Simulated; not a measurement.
input.yaml

```yaml
crystal:
  lattice:
    - [2.8221462571, 0.0, 0.0]
    - [-1.4110731285, 2.4440503518, 0.0]
    - [0.0, 0.0, 4.4494073004]
  atoms:
    - { symbol: Os, position: [0.3333333333, 0.6666666667, 0.25] }
    - { symbol: Os, position: [0.6666666667, 0.3333333333, 0.75] }
hamiltonian:
  xc: lda
  pseudopotentials:
    kind: paw
    paw:
      Os: "pseudopotentials/Os.paw"
basis:
  ecutwfc: 420
  fft_grid_basis: typed
kpoints:
  mp_grid: { grid: [22, 22, 12], shift: [0, 0, 0] }
magnetization:
  spin_polarized: false
scf:
  occupations: { method: fermi_dirac, width: 0.1 }
output:
  stress: true
```

Output

```
Warning: the record states the generating functional pbe (its physics header spells it `PBE`), which answers neither for hamiltonian.xc's functional nor for the lda family's — results may be inconsistent (PPs are generated against a specific XC)
Engine: dft, x86_64-unknown-linux-gnu
Pseudopotentials: kind: paw
Pseudopotential: Os, paw, valence charge 16, recommended cutoff 420 eV (normal) 
Functional definition: SPW92
  exchange = slater_x
  correlation = pw_c
Crystal: 2 atoms, lattice volume = 30.690 Å³
Basis set: ecut = 420 eV, 603 PW (Γ)
Bands: 20, of which v1, the nominal top of the filled ones, is band 16 counted from 1 (15 counted from 0)
Symmetry: 24 space group operations
Space group: P63/mmc (ITA 194), of the structure as read, at distance tolerance 3.1e-5 Å
k-points: 364 of 5808
Non-local potential: Os, projectors of the file, l = 0: 3, l = 1: 2, l = 2: 2, l = 3: 1
PAW form: soft (Blöchl's): semilocal exchange-correlation on the pseudo side does not see the compensation charge
PAW frozen core: Os, regenerated for the run's functional, and the local potential with it (the file was generated under x = pbe(κ = 0.804, μ = 0.2195149727645171), c = pbe(β = 0.06672455060314922))
PAW one-centre angular grid: Os, 590 points (default); XC on 64 Gauss nodes
Initial density: superposition of atomic densities (neutral atoms: chi_scale 0, normalization atom), corrected by the library's trained network
Initial wavefunctions: pseudopotential atomic-orbital guess
Functional: x = slater, c = lda
SCF iter   1: F=—  HF=-22236.559570 eV  |F-HF|=—  |Δ(HF+E_count)|=         —  Δρ=9.48e-3  dr2=8.02e-3  ethr=1.77e-3  ⟨swp⟩=4.9  Hψ=65395  notcnv=0  defer=101
automatic band count: the SCF goes on with 24 bands, as 20 were too few: the levels above may hold too much charge
SCF iter   2: F=—  HF=-22236.560139 eV  |F-HF|=—  |Δ(HF+E_count)|=   5.69e-4  Δρ=5.39e-3  dr2=2.60e-3  ethr=2.51e-5  ⟨swp⟩=1.0  Hψ=11705  notcnv=0  defer=130
SCF iter   3: F=—  HF=-22236.560442 eV  |F-HF|=—  |Δ(HF+E_count)|=   3.03e-4  Δρ=1.97e-4  dr2=5.27e-6  ethr=8.11e-6  ⟨swp⟩=2.5  Hψ=11142  notcnv=0  defer=130
SCF iter   4: F=—  HF=-22236.560438 eV  |F-HF|=—  |Δ(HF+E_count)|=   3.81e-6  Δρ=4.56e-5  dr2=2.42e-7  ethr=1.65e-8  ⟨swp⟩=2.4  Hψ=13342  notcnv=0  defer=130
iter 5 did not close the SCF: its close was put off for the readings that it lacked (scf_convergence_deferred on its scf_iter line)
SCF iter   5: F=-22236.560438 eV  HF=-22236.560438 eV  |F-HF|=4.37e-10  |Δ(HF+E_count)|=   9.12e-8  Δρ=3.57e-6  dr2=1.63e-9  ethr=7.56e-10  ⟨swp⟩=2.2  Hψ=11909  notcnv=0  defer=130
SCF iter   6: F=-22236.560438 eV  HF=-22236.560438 eV  |F-HF|=5.09e-11  |Δ(HF+E_count)|=  3.24e-10  Δρ=6.61e-7  dr2=7.50e-11  ethr=5.09e-12  ⟨swp⟩=1.2  Hψ=25799  notcnv=0
SCF 1 converged in 6 iterations: F = -22236.560438 eV  dr2 = 7.50e-11
SCF converged after 6 iterations
Free energy (F): -22236.560438 eV
Harris-Foulkes:  -22236.560438 eV  (|F-HF|=5.09e-11)
Internal energy: -22236.515940 eV  (E = F + TS)
E sigma→0 (E₀):  -22236.538189 eV
Entropy (-TS):   -0.044498 eV (-22.249 meV/atom)
Fermi energy:    22.903004 eV
--- Per-component energies (eV) ---
  E_band       = -220.381846
  E_kinetic    = 1117.307692
  E_local      = -1763.832456  (includes V_loc(G=0)·N_el)
  E_nonlocal   = 8.432983
  E_hartree    = 705.800628
  E_xc         = -527.376687
  E_vxc        = -564.173891  (∫ρ·V_xc dr)
  E_paw        = -17493.918361  (= ΣΔE_a)
  E_vpaw       = -429.717344  (= ΣTr[D̂ρ^β])
  E_aug_tail   = -0.000196  (compensation charges beyond the density's cutoff)
  E_ewald      = -4283.655012
  E_core_change = 0.725468  (= ΣΔE_core)
  E_smearing   = -0.044498  (= −TS)
  E_closure    = 0.000000  (closes the sum)
  Σ components = -22236.560438   (vs F -22236.560438, Δ=0.00e0)
--- Stress (GPa, compression-positive) ---
      -37.985630       0.000000       0.000000
        0.000000     -37.985630      -0.000000
        0.000000      -0.000000     -40.057387
  P = ⅓ Tr σ = -38.6762 GPa (-386.762 kbar)
```

Cost: a run of the calculation behind this (2 atoms in its input) took 1.4 s on 4 threads (processor not recorded). The program was a development build.
